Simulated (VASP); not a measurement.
**N on the Si site in a supercell of TiSi2**

Wanted: what N on the Si site costs in TiSi2 and how the lattice relaxes round it. The start is a computed cell from the Materials Project.

Main program and level: VASP 6.6.1; PBE; plane waves and PAW (Ti, Si), in the first sound run; inputs show where later runs differ.

**1. The host crystal**

It takes space group Cmcm (No. 63, orthorhombic). The conventional cell has a = 3.530 Å, b = 13.519 Å, c = 3.565 Å, α = 90.00°, β = 90.00°, γ = 90.00°. Nearest to Ti lie 10 Si at 2.58 to 2.81 Å. Nearest to Si lie 4 Si at 2.51 Å and 4 Ti at 2.66 to 2.67 Å. Si has 2 Si at 2.38 Å and 6 Ti at 2.58 to 2.81 Å nearest. Farther neighbours are not listed.

Coordinates:

```cif
data_structure
_symmetry_space_group_name_H-M 'Cmcm'
_symmetry_Int_Tables_number 63
_cell_length_a 3.5302
_cell_length_b 13.5186
_cell_length_c 3.5652
_cell_angle_alpha 90.000
_cell_angle_beta 90.000
_cell_angle_gamma 90.000
_cell_volume 170.14
loop_
_atom_site_label
_atom_site_type_symbol
_atom_site_symmetry_multiplicity
_atom_site_Wyckoff_symbol
_atom_site_fract_x
_atom_site_fract_y
_atom_site_fract_z
_atom_site_occupancy
Ti1 Ti 4 c 0.00000 0.89688 0.25000 1
Si1 Si 4 c 0.50000 0.74969 0.25000 1
Si2 Si 4 c 0.00000 0.55825 0.25000 1
```

**2. The host at zero pressure**

Cell and atoms are relaxed first, so that later runs start from this functional's own cell.

Contents of INCAR:

```
SYSTEM = TiSi2
PREC = Accurate
ENCUT = 400
EDIFF = 1E-06
NELM = 120
ISMEAR = 0
SIGMA = 0.05
LREAL = .FALSE.
ALGO = Normal
GGA = PE
NBANDS = 18
LASPH = .TRUE.
LORBIT = 11
LWAVE = .FALSE.
LCHARG = .FALSE.
KPAR = 4
IBRION = 2
NSW = 40
ISIF = 3
EDIFFG = -0.02
POTIM = 0.4
```

Contents of POSCAR:

```
TiSi2
1.0
    1.7651050250     -6.7592815350      0.0000000000
    1.7651050250      6.7592815350      0.0000000000
    0.0000000000      0.0000000000      3.5651739700
Ti Si
2 4
Direct
    0.1031180800      0.8968819200      0.2500000000
    0.8968819200      0.1031180800      0.7500000000
    0.7503148200      0.2496851800      0.2500000000
    0.2496851800      0.7503148200      0.7500000000
    0.4417485500      0.5582514500      0.2500000000
    0.5582514500      0.4417485500      0.7500000000
```

Contents of KPOINTS:

```
Automatic mesh
0
Gamma
6 6 5
0 0 0
```

The projector-augmented-wave data sets are Ti and Si (PBE family, release 64).

Launch:

```sh
> mpirun -np 4 vasp_std
```

Output:

```text
[banner, memory and clock lines left out]
running    4 mpi-ranks, on    1 nodes
 distrk:  each k-point on    1 cores,    4 groups
 distr:  one band on    1 cores,    1 groups

 POSCAR found type information on POSCAR TiSi
 POSCAR found :  2 types and       6 ions
 LDA part: xc-table for (Slater+PW92), standard interpolation
 POSCAR, INCAR and KPOINTS ok, starting setup
 FFT: planning ... GRIDC
 FFT: planning ... GRID_SOFT
 FFT: planning ... GRID
 WAVECAR not read
 entering main loop
       N       E                     dE             d eps       ncg     rms          rms(c)
DAV:   1     0.949538134253E+02    0.94954E+02   -0.75020E+03  1404   0.943E+02
DAV:   2    -0.309705918398E+02   -0.12592E+03   -0.12235E+03  1412   0.214E+02
DAV:   3    -0.441303024352E+02   -0.13160E+02   -0.12983E+02  2006   0.644E+01
DAV:   4    -0.443846975222E+02   -0.25440E+00   -0.25200E+00  1910   0.957E+00
DAV:   5    -0.443884562820E+02   -0.37588E-02   -0.37554E-02  1998   0.122E+00    0.247E+01
DAV:   6    -0.413470827852E+02    0.30414E+01   -0.39308E+01  2040   0.382E+01    0.712E+00
DAV:   7    -0.408010182926E+02    0.54606E+00   -0.11295E+01  2054   0.245E+01    0.824E+00
DAV:   8    -0.405688765648E+02    0.23214E+00   -0.16278E+00  1938   0.946E+00    0.656E-01
DAV:   9    -0.405671378862E+02    0.17387E-02   -0.50046E-02  1930   0.163E+00    0.507E-01
DAV:  10    -0.405671350965E+02    0.27897E-05   -0.14246E-03  1952   0.272E-01    0.174E-01
DAV:  11    -0.405671399813E+02   -0.48848E-05   -0.37137E-04  1884   0.153E-01    0.432E-02
DAV:  12    -0.405671364461E+02    0.35352E-05   -0.89664E-05  1982   0.711E-02    0.153E-02
DAV:  13    -0.405671332889E+02    0.31572E-05   -0.57957E-06  1814   0.170E-02    0.535E-03
DAV:  14    -0.405671328002E+02    0.48865E-06   -0.50029E-07   902   0.484E-03
   1 F= -.40567133E+02 E0= -.40566459E+02  d E =-.405671E+02
 curvature:   0.00 expect dE= 0.000E+00 dE for cont linesearch  0.000E+00
 trial: gam= 0.00000 g(F)=  0.278E-02 g(S)=  0.164E-01 ort = 0.000E+00 (trialstep = 0.100E+01)
 search vector abs. value=  0.192E-01
 bond charge predicted
       N       E                     dE             d eps       ncg     rms          rms(c)
DAV:   1    -0.405753565184E+02   -0.82232E-02   -0.25159E-01  1450   0.382E+00    0.874E-01
DAV:   2    -0.405735526468E+02    0.18039E-02   -0.56774E-03  1872   0.468E-01    0.501E-01
DAV:   3    -0.405724123189E+02    0.11403E-02   -0.16227E-03  1774   0.241E-01    0.445E-02
DAV:   4    -0.405723975565E+02    0.14762E-04   -0.72303E-05  2018   0.601E-02    0.361E-02
DAV:   5    -0.405723901960E+02    0.73605E-05   -0.13882E-05  1916   0.199E-02    0.238E-02
DAV:   6    -0.405723884849E+02    0.17111E-05   -0.36526E-06  1520   0.146E-02    0.972E-03
DAV:   7    -0.405723869389E+02    0.15460E-05   -0.20168E-06  1162   0.102E-02    0.347E-03
DAV:   8    -0.405723868425E+02    0.96460E-07   -0.63217E-07   784   0.691E-03
   2 F= -.40572387E+02 E0= -.40571702E+02  d E =-.525404E-02
[...]
3 F= -.40573668E+02 E0= -.40572989E+02  d E =-.653478E-02
[...]
4 F= -.40574422E+02 E0= -.40573748E+02  d E =-.754339E-03
[...]
5 F= -.40574882E+02 E0= -.40574217E+02  d E =-.121425E-02
 curvature:  -1.26 expect dE=-0.109E-03 dE for cont linesearch -0.344E-08
 trial: gam= 0.09724 g(F)=  0.717E-04 g(S)=  0.143E-04 ort = 0.168E-05 (trialstep = 0.123E+01)
 search vector abs. value=  0.962E-04
 bond charge predicted
       N       E                     dE             d eps       ncg     rms          rms(c)
DAV:   1    -0.405749518968E+02   -0.70285E-04   -0.35619E-03  1416   0.305E-01    0.193E-02
DAV:   2    -0.405749430242E+02    0.88726E-05   -0.43656E-05  2002   0.478E-02    0.115E-02
DAV:   3    -0.405749409506E+02    0.20736E-05   -0.99597E-06  1876   0.173E-02    0.641E-03
DAV:   4    -0.405749402727E+02    0.67787E-06   -0.16268E-06  1028   0.888E-03
   6 F= -.40574940E+02 E0= -.40574276E+02  d E =-.584491E-04
 trial-energy change:   -0.000058  1 .order   -0.000060   -0.000106   -0.000015
 step:   1.4316(harm=  1.4316)  dis= 0.00169  next Energy=   -40.574943 (dE=-0.617E-04)
 reached required accuracy - stopping structural energy minimisation
```

It took 30 s on 4 MPI ranks of Intel Xeon 6975P-C (Granite Rapids), shared host; peak memory 0.97 GiB; 1.9 min of CPU time.

Lines that name or quote the potential files are left out of all logs, and their timing lines are given in words.

OUTCAR, selected parts (step 2):

```text
ion  position               nearest neighbor table
   1  0.103  0.897  0.250-   6 2.58   6 2.58   6 2.58   6 2.58   3 2.66   3 2.66   4 2.67   4 2.67
                             5 2.81   5 2.81
   2  0.897  0.103  0.750-   5 2.58   5 2.58   5 2.58   5 2.58   4 2.66   4 2.66   3 2.67   3 2.67
                             6 2.81   6 2.81
   3  0.750  0.250  0.250-   4 2.51   4 2.51   4 2.51   4 2.51   1 2.66   1 2.66   2 2.67   2 2.67
                             5 3.13   5 3.13
   4  0.250  0.750  0.750-   3 2.51   3 2.51   3 2.51   3 2.51   2 2.66   2 2.66   1 2.67   1 2.67
                             6 3.13   6 3.13
   5  0.442  0.558  0.250-   6 2.38   6 2.38   2 2.58   2 2.58   2 2.58   2 2.58   1 2.81   1 2.81
                             3 3.13   3 3.13
   6  0.558  0.442  0.750-   5 2.38   5 2.38   1 2.58   1 2.58   1 2.58   1 2.58   2 2.81   2 2.81
                             4 3.13   4 3.13

  LATTYP: Found a base centered orthorhombic cell.
 ALAT       =     3.5302100500
 B/A-ratio  =     3.8293934011
 C/A-ratio  =     1.0099042039

 Subroutine GETGRP returns: Found  8 space group operations
 (whereof  4 operations were pure point group operations)

The static configuration has the point symmetry C_2h.
 The point group associated with its full space group is D_2h.

 Found     39 irreducible k-points:

   k-points           NKPTS =     39   k-points in BZ     NKDIM =     39   number of bands    NBANDS=     18

   dimension x,y,z NGX =    48 NGY =   48 NGZ =   24
   dimension x,y,z NGXF=    96 NGYF=   96 NGZF=   48

   ENCUT  =  400.0 eV  29.40 Ry    5.42 a.u.  11.39 11.39  5.81*2*pi/ulx,y,z

   NELECT =      24.0000    total number of electrons

 k-points in reciprocal lattice and weights: Automatic mesh
   0.00000000  0.00000000  0.00000000       0.006
   0.16666667  0.00000000  0.00000000       0.022
   0.33333333 -0.00000000  0.00000000       0.022
   0.50000000 -0.00000000  0.00000000       0.011
   0.16666667  0.16666667  0.00000000       0.011
   0.33333333  0.16666667  0.00000000       0.022
   0.50000000  0.16666667  0.00000000       0.022
  -0.33333333  0.16666667  0.00000000       0.022
  -0.16666667  0.16666667  0.00000000       0.011
[...]
-0.33333333  0.33333333  0.40000000       0.022
   0.50000000  0.50000000  0.40000000       0.011

 average (electrostatic) potential at core
       1 -21.5386       2 -21.5386       3 -81.5122       4 -81.5122       5 -81.4327
       6 -81.4327

 E-fermi :   8.2498

 k-point     1 :       0.0000    0.0000    0.0000
  band No.  band energies     occupation
    ...
      7       5.7634      2.00000
      8       5.7791      2.00000
      9       6.1629      2.00000
     10       6.2436      2.00000
     11       6.2457      2.00000
     12       8.6938      0.00000
     13       8.9887      0.00000
     14       9.0360      0.00000
     15       9.1216      0.00000
     16       9.5616      0.00000
    ...

 k-point     2 :       0.1667    0.0000    0.0000
  band No.  band energies     occupation
    ...
      8       5.6491      2.00000
      9       5.8485      2.00000
     10       6.7785      2.00000
     11       6.9392      2.00000
     12       8.1969      1.86548
     13       8.8539      0.00000
     14       9.1129      0.00000
     15       9.2397      0.00000
     16       9.3398      0.00000
     17       9.8399      0.00000
    ...

 k-point     3 :       0.3333   -0.0000    0.0000
  band No.  band energies     occupation
    ...
      8       5.8616      2.00000
      9       6.1858      2.00000
     10       6.9794      2.00000
     11       7.2709      2.00000
     12       7.4103      2.00000
     13       8.5518      0.00000
     14       8.8865      0.00000
     15       9.3435      0.00000
     16       9.8119      0.00000
     17      10.0418      0.00000
    ...

  Total       -0.0029389     -0.0282173     -0.0141917      0.0000000     -0.0000000      0.0000000
  in kB       -0.0548354     -0.5264840     -0.2647915      0.0000000     -0.0000000      0.0000000
  external PRESSURE =      -0.2820370 kB  Pullay stress =       0.0000000 kB

  energy-cutoff  :      400.00
  volume of cell :       85.87
      direct lattice vectors                 reciprocal lattice vectors
     1.773766872 -6.756728134  0.000000000     0.281885973 -0.074000313  0.000000000
     1.773766872  6.756728134 -0.000000000     0.281885973  0.074000313 -0.000000000
     0.000000000  0.000000000  3.582434454     0.000000000  0.000000000  0.279139790

 POSITION                                       TOTAL-FORCE (eV/Angst)
 -----------------------------------------------------------------------------------
      1.77377      5.36578      0.89561         0.000000      0.006053     -0.000000
      1.77377     -5.36578      2.68683         0.000000     -0.006053      0.000000
      1.77377     -3.38426      0.89561         0.000000      0.003192     -0.000000
      1.77377      3.38426      2.68683         0.000000     -0.003192      0.000000
      1.77377      0.80234      0.89561         0.000000     -0.002908      0.000000
      1.77377     -0.80234      2.68683         0.000000      0.002908     -0.000000
 -----------------------------------------------------------------------------------
    total drift:                                0.000000     -0.000000     -0.000000

  FREE ENERGIE OF THE ION-ELECTRON SYSTEM (eV)
  ---------------------------------------------------
  free  energy   TOTEN  =       -40.5749402727 eV

  energy  without entropy=      -40.5736115335  energy(sigma->0) =      -40.57427590

 reached required accuracy - stopping structural energy minimisation

 total charge
# of ion       s       p       d       tot
------------------------------------------
    1        0.402   0.622   2.783   3.807
    2        0.402   0.622   2.783   3.807
    3        0.748   0.878   0.000   1.627
    4        0.748   0.878   0.000   1.627
    5        0.771   0.905   0.000   1.676
    6        0.771   0.905   0.000   1.676
--------------------------------------------------
tot          3.844   4.811   5.565  14.220

[... 3 further parts left out ...]
```

CONTCAR:

```
TiSi2
   1.00000000000000
     1.7737668717285320   -6.7567281335791920    0.0000000000000000
     1.7737668717285320    6.7567281335791920   -0.0000000000000000
     0.0000000000000000    0.0000000000000000    3.5824344539645434
  Ti              Si
     2     4
Direct
     0.1029304756669414    0.8970695243330586    0.2500000000000000
     0.8970695243330586    0.1029304756669414    0.7500000000000000
     0.7504366152847679    0.2495633847152321    0.2500000000000000
     0.2495633847152321    0.7504366152847679    0.7500000000000000
     0.4406262604256301    0.5593737395743698    0.2500000000000000
     0.5593737395743698    0.4406262604256301    0.7500000000000000
```

The k-mesh is coarse for a metal. The data set Ti keeps the semicore shell frozen, which is cheaper and a little less accurate. The run keeps the 8 symmetry operations of its start, so it cannot find a distortion of lower symmetry.

Step by step:

| step | energy less that of the first step (eV) | largest force (eV/Å) | pressure (GPa) | volume (Å³) |
| --- | --- | --- | --- | --- |
| 1 | 0.0000 | 0.1866 | 1.65 | 85.07 |
| 2 | -0.0053 | 0.0557 | -0.96 | 86.52 |
| 3 | -0.0065 | 0.0948 | -0.18 | 86.07 |
| 4 | -0.0073 | 0.0581 | -0.10 | 85.98 |
| 5 | -0.0077 | 0.0303 | 0.03 | 85.85 |
| 6 | -0.0078 | 0.0061 | -0.03 | 85.87 |

| conventional cell, symmetrised | before | after | change |
| --- | --- | --- | --- |
| a (Å) | 3.530 | 3.548 | +0.5 % |
| b (Å) | 13.519 | 13.513 | -0.0 % |
| c (Å) | 3.565 | 3.582 | +0.5 % |
| volume (Å³/atom) | 14.18 | 14.31 | +0.9 % |

The atoms that moved most (Å, as changes of fractional coordinates times the final cell):

| atom | dx | dy | dz | length |
| --- | --- | --- | --- | --- |
| Si6 | 0.000 | -0.015 | 0.000 | 0.015 |
| Si5 | 0.000 | 0.015 | 0.000 | 0.015 |

Final coordinates:

```xyz
6
Lattice="1.7738 -6.7567 0.0000 1.7738 6.7567 0.0000 0.0000 0.0000 3.5824" Properties=species:S:1:pos:R:3 pbc="T T T"
Ti    1.7738    5.3658    0.8956
Ti    1.7738   -5.3658    2.6868
Si    1.7738   -3.3843    0.8956
Si    1.7738    3.3843    2.6868
Si    1.7738    0.8023    0.8956
Si    1.7738   -0.8023    2.6868
```

This step gave:

* electronic cycles: 41
* electrons: 24
* free energy (TOTEN): -40.57 eV
* energy at zero smearing: -40.57 eV
* Fermi energy: 8.250 eV
* labelled metallic, from the levels on this mesh: yes

The run ended after 6 ionic steps, 0.008 eV below its first step, once forces and stress met EDIFFG = -0.02.

(Part 1 of 6 ends here.)

[Lines on the potential files, build, host, timing and source positions are cut from VASP's logs without a mark.]

[Logs are printed without paths, hosts, clocks, repeated set-up lines and the standing remarks that a program may print on its own settings, such as how far it seeks lower states.]

[Hosts, paths, dates, database ids (printed as entryN), source tags and the programs' standing remarks are cut or masked in the printed files.]

[In band tables of VASP the shares of atoms and orbitals are scaled to a sum of 1 inside the atoms' spheres.]

[Runs that stopped without an error message from VASP are left out.]
